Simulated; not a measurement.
A series in volume per atom on LaAg

Results calculated with an electronic-structure code, not measured. Plane-wave density functional theory, PAW datasets, Gaussian smearing 0.05 eV: one cell with all forces under 0.002 eV/angstrom; stress (xx yy zz yz xz xy) and pressure positive in compression; spin moments; energy counted from the lowest of this functional's runs near zero pressure.

Cell of the first row (space group Pm-3m, No. 221):
```
cell vectors (Å)
   3.7385     0.0000     0.0000
   0.0000     3.7385     0.0000
   0.0000     0.0000     3.7385
atoms (fractions of the cell vectors)
La  0.00000  0.00000  0.00000
Ag  0.50000  0.50000  0.50000
```

Settings of every row: functional revPBE; exact exchange fraction 0; fraction rule fixed; exchange screening 0 Å⁻¹; dispersion D4; spin treatment none; moment partition spheres; spin axis none; wave cutoff 420 eV; k mesh 8x8x8; SCF start atoms; lower state search light; symmetry use detected.

Atom first moment, atom hubbard u: 0 on all atoms.

Limits: no spin-orbit coupling, which matters for these elements.

```csv
row,volume per atom (Å³),dispersion energy (meV per atom),pressure (GPa),energy above zero pressure cell (meV per atom)
1,26.125,-552,2.38,7.79
2,26.579,-542.5,1.33,2.57
3,26.669,-540.7,1.13,1.88
4,26.813,-537.8,0.81,1
5,27.213,?,?,?
6,27.758,-519.6,-1.02,1.76
7,28.302,-509.7,-1.93,6.79
```

Question: what dispersion energy should row 5 give?

Worked fit of dispersion energy. Take u = (V_r/V)^(2/3) − 1 with V_r = 26.741 Å³ an atom, which is twice the finite (Eulerian) strain; such expansions in the strain, on which the Birch-Murnaghan equation of state is built, carry the rest volume and the bulk modulus. The shown rows have u = 0.01566, 0.00406, 0.0018, -0.00179, -0.02458, -0.03712. Least squares give dispersion energy = −539.24 − 808.4 × u − 347 × u² meV per atom; a straight line predicts inner rows, each left out in turn, worse (root mean square 0.08 against 0.026 meV per atom). All shown rows lie on it to the printed digit. The withheld row has u = -0.0116, so the fit gives −539.24 − 808.4 × (-0.0116) − 347 × (-0.0116)² = -529.9 meV per atom.

The calculation gave -529.9 meV per atom. The fit meets it to the printed digit.

The other values of row 5: pressure 0 GPa; energy above zero pressure cell 0 meV per atom.

Timing: 7 timed runs behind this (inputs of 2 atoms) took 0.8 to 0.83 s of wall time each (median 0.81 s), on 4 threads of Arm Neoverse V1. Launch command: `dft run input.yaml --threads 4 --pin off --max-ram 6144MiB --backend cpu --events-out ev --progress --plain --runs-dir out`. The hosts were shared with other jobs. The program was a development build.
